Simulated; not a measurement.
CsCl (rocksalt), relaxed with r2SCAN: space group Fm-3m (No. 225), cubic; a = 7.005 Å in the conventional setting, 42.96 Å³ an atom. Cs is surrounded by 6 Cl at 3.50 Å; Cl is surrounded by 6 Cs at 3.50 Å. The cell was then strained (x, y and z are the cube axes), with the atoms relaxed again; stress is positive in compression. Computed, not measured; no magnetism was allowed, and whether the structure is a known phase isn't checked.

- Uniaxial +1.12 % along z, other directions held: r2SCAN's stress changes by -0.35 GPa along the strain and -0.05 GPa across it.
- Epitaxial strain of -0.71 % in the (001) plane: the free normal strain is +0.23 % and the in-plane stress changes by +0.28 GPa.
- Uniaxial strain of +1.98 % along [111], atoms relaxed: the xy stress changes by -0.046 GPa.

Question: Estimate C₁₁, C₁₂ and the bulk modulus from the uniaxial step.

Answer: With compression positive, C₁₁ ≈ −Δσ∥/ε = (+0.35)/(+0.0112) = 31 GPa and C₁₂ ≈ (+0.05)/(+0.0112) = 4 GPa; B = (C₁₁ + 2C₁₂)/3 = 13 GPa. A one-sided step carries third-order terms: it reads low by some per cent.

Question: What do the film's normal strain and stress say about the elastic constants?

Answer: ε⊥/ε∥ = (+0.0023)/(-0.0071) = -0.32, which linear elasticity sets to −2C₁₂/C₁₁ = -0.29 from the uniaxial step. The biaxial modulus is M = −Δσ/ε∥ = 39 GPa (C₁₁ + C₁₂ − 2C₁₂²/C₁₁ = 34 GPa).

Question: How much elastic energy does the film store, with 42.96 Å³ an atom?

Answer: u = M ε∥² = −Δσ ε∥ = -0.28 × (-0.0071) = 0.0020 GPa, and 1 GPa Å³ is 6.2415 meV: 0.53 meV an atom. The total energies of the two runs differ by 0.56 meV an atom.

Question: Estimate C₄₄.

Answer: A strain ε along [111] has ε_xy = ε/3 = +0.00660, an engineering shear of 2ε/3, so C₄₄ ≈ −Δσ_xy/(2ε/3) = 3 GPa, atoms relaxed.

Run times: 4 timed runs behind this (r2SCAN single point; inputs of 2 atoms) took 1.3 to 3 s of wall time each, on 2 to 4 threads (processor not recorded). Launch command of the longest: `dft run input.yaml --threads 4 --pin off --max-ram 3686MiB --backend cpu --events-out ev --progress --plain --runs-dir out`. The program was a development build.
